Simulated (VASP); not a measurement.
**CuI in VASP 6.6.1, single-point calculation**

INCAR

```
NSW = 0
NBANDS = 16
PREC = Accurate
ISMEAR = -1
EDIFF = 1E-7
ISIF = 2
LREAL = .FALSE.
ENCUT = 520
SIGMA = 0.02
GGA = PS
LCHARG = .FALSE.
NELM = 55
LASPH = .TRUE.
LWAVE = .FALSE.
IBRION = -1
```

KPOINTS

```
KPOINTS created by Atomic Simulation Environment
0
Gamma
8 8 8
0 0 0
```

POSCAR

```
Cu I
 1.0000000000000000
     0.0176848947000000    3.0146538676999999    3.0146538676999999
     3.0146538676999999    0.0176848947000000    3.0146538676999999
     3.0146538676999999    3.0146538676999999    0.0176848947000000
 Cu  I
   1   1
Cartesian
  0.0041825033438791  0.0041825033438791  0.0041825033438791
  1.5075656541811211  1.5075656541811213  1.5075656541811213
```

The recommended PBE PAW datasets give the neutral cell 18 valence electrons.

Command

```
mpirun -np 1 vasp_std
```

OSZICAR

```
N       E                     dE             d eps       ncg     rms          rms(c)
DAV:   1     0.998972218562E+02    0.99897E+02   -0.78359E+03  2088   0.120E+03
DAV:   2    -0.723271175998E-01   -0.99970E+02   -0.91102E+02  2232   0.228E+02
DAV:   3    -0.642055231589E+01   -0.63482E+01   -0.62724E+01  2752   0.635E+01
DAV:   4    -0.662411378850E+01   -0.20356E+00   -0.20351E+00  2736   0.100E+01
DAV:   5    -0.662748856027E+01   -0.33748E-02   -0.33747E-02  3024   0.131E+00    0.599E+00
DAV:   6    -0.654096323701E+01    0.86525E-01   -0.39817E+00  2168   0.535E+01    0.391E+00
DAV:   7    -0.631446001787E+01    0.22650E+00   -0.92179E-01  2200   0.328E+01    0.168E+00
DAV:   8    -0.631565622387E+01   -0.11962E-02   -0.57781E-02  3104   0.428E+00    0.603E-01
DAV:   9    -0.631161483465E+01    0.40414E-02   -0.13864E-02  2576   0.332E+00    0.216E-01
DAV:  10    -0.631170560645E+01   -0.90772E-04   -0.65913E-04  2680   0.203E-01    0.169E-01
DAV:  11    -0.631162874900E+01    0.76857E-04   -0.35712E-04  2656   0.592E-01    0.227E-02
DAV:  12    -0.631164145412E+01   -0.12705E-04   -0.93299E-05  3400   0.131E-01    0.433E-02
DAV:  13    -0.631164153456E+01   -0.80445E-07   -0.16902E-06  2312   0.925E-03    0.389E-02
DAV:  14    -0.631164005439E+01    0.14802E-05   -0.29773E-06  3144   0.472E-02    0.495E-03
DAV:  15    -0.631163994633E+01    0.10805E-06   -0.16556E-06  3512   0.240E-02    0.996E-03
DAV:  16    -0.631163972890E+01    0.21744E-06   -0.11686E-07  1568   0.785E-03    0.256E-03
DAV:  17    -0.631163972356E+01    0.53319E-08   -0.62093E-08  1360   0.487E-03
   1 F= -.63116397E+01 E0= -.63116397E+01  d E =-.749389E-12
```

From OUTCAR

```
k-points           NKPTS =     65   k-points in BZ     NKDIM =     65   number of bands    NBANDS=     16

   NELECT =      18.0000    total number of electrons

   dimension x,y,z NGX =    32 NGY =   32 NGZ =   32
   dimension x,y,z NGXF=    64 NGYF=   64 NGZF=   64

  energy-cutoff  :      520.00
  volume of cell :       54.31
      direct lattice vectors                 reciprocal lattice vectors
     0.017684895  3.014653868  3.014653868    -0.167323150  0.166347305  0.166347305
     3.014653868  0.017684895  3.014653868     0.166347305 -0.167323150  0.166347305
     3.014653868  3.014653868  0.017684895     0.166347305  0.166347305 -0.167323150

 k-points in reciprocal lattice and weights: KPOINTS created by Atomic Simulation Env
   0.00000000  0.00000000  0.00000000       0.002
   0.12500000  0.00000000 -0.00000000       0.012
   0.25000000  0.00000000 -0.00000000       0.012
   0.37500000  0.00000000 -0.00000000       0.012
   0.50000000  0.00000000 -0.00000000       0.006
   0.12500000  0.12500000 -0.00000000       0.012
   0.25000000  0.12500000 -0.00000000       0.023
   0.37500000  0.12500000 -0.00000000       0.023
   ...

 E-fermi :   5.0174

 k-point     1 :       0.0000    0.0000    0.0000
  band No.  band energies     occupation
      1      -9.6027      2.00000
      2       0.7754      2.00000
      3       0.8127      2.00000
      4       0.8127      2.00000
      5       2.5810      2.00000
      6       2.5810      2.00000
      7       4.5525      2.00000
      8       4.5662      2.00000
      9       4.5662      2.00000
     10       5.6564      0.00000
     11       9.2982      0.00000
     12       9.3963      0.00000
     13       9.3963      0.00000
     14      12.6376      0.00000
     15      14.1830      0.00000
     16      14.1830      0.00000

 k-point     2 :       0.1250    0.0000   -0.0000
  band No.  band energies     occupation
      1      -9.5248      2.00000
      2       0.5060      2.00000
      3       0.7878      2.00000
      4       0.8177      2.00000
      5       2.5738      2.00000
      6       2.5748      2.00000
      7       3.8968      2.00000
      8       4.4275      2.00000
      9       4.4433      2.00000
     10       6.3732      0.00000
     11       9.2838      0.00000
     12       9.5426      0.00000
     13       9.6187      0.00000
     14      13.4095      0.00000
     15      13.4500      0.00000
     16      13.4764      0.00000

 k-point     3 :       0.2500    0.0000   -0.0000
  band No.  band energies     occupation
      1      -9.3245      2.00000
      2      -0.2150      2.00000
      3       0.8034      2.00000
      4       0.8261      2.00000
      5       2.5689      2.00000
      6       2.5730      2.00000
      7       3.1986      2.00000
      8       4.1506      2.00000
      9       4.1744      2.00000
     10       6.7867      0.00000
     11       9.8905      0.00000
     12       9.9458      0.00000
     13      10.0204      0.00000
     14      13.2075      0.00000
     15      13.2905      0.00000
     16      13.3391      0.00000

 ...

  Total       -0.5242468     -0.5242468     -0.5242468     -0.0445279     -0.0445279     -0.0445279
  in kB      -15.4647347    -15.4647347    -15.4647347     -1.3135277     -1.3135277     -1.3135277
  external PRESSURE =     -15.4647347 kB  Pullay stress =       0.0000000 kB

 POSITION                                       TOTAL-FORCE (eV/Angst)
 -----------------------------------------------------------------------------------
      0.00418      0.00418      0.00418        -0.002710     -0.002710     -0.002710
      1.50757      1.50757      1.50757         0.002710      0.002710      0.002710
 -----------------------------------------------------------------------------------
    total drift:                               -0.000553     -0.000553     -0.000553

  FREE ENERGIE OF THE ION-ELECTRON SYSTEM (eV)
  ---------------------------------------------------
  free  energy   TOTEN  =        -6.3116397236 eV

  energy  without entropy=       -6.3116397236  energy(sigma->0) =       -6.31163972
```

It converged. Results: gap between bands v and c on the k mesh 1.09 eV; least direct gap on the k mesh 1.09 eV; pressure -1.5 GPa. Band v is the last that the valence electrons fill when counted band by band, and c is the next.

On sound settings PBE gives a gap of 1.21 eV on its mesh and a pressure of 1.5 GPa for the intended cell.

The run took about 40 s on one core of a shared host (Intel Xeon Platinum 8488C) and held 0.21 GiB at most.
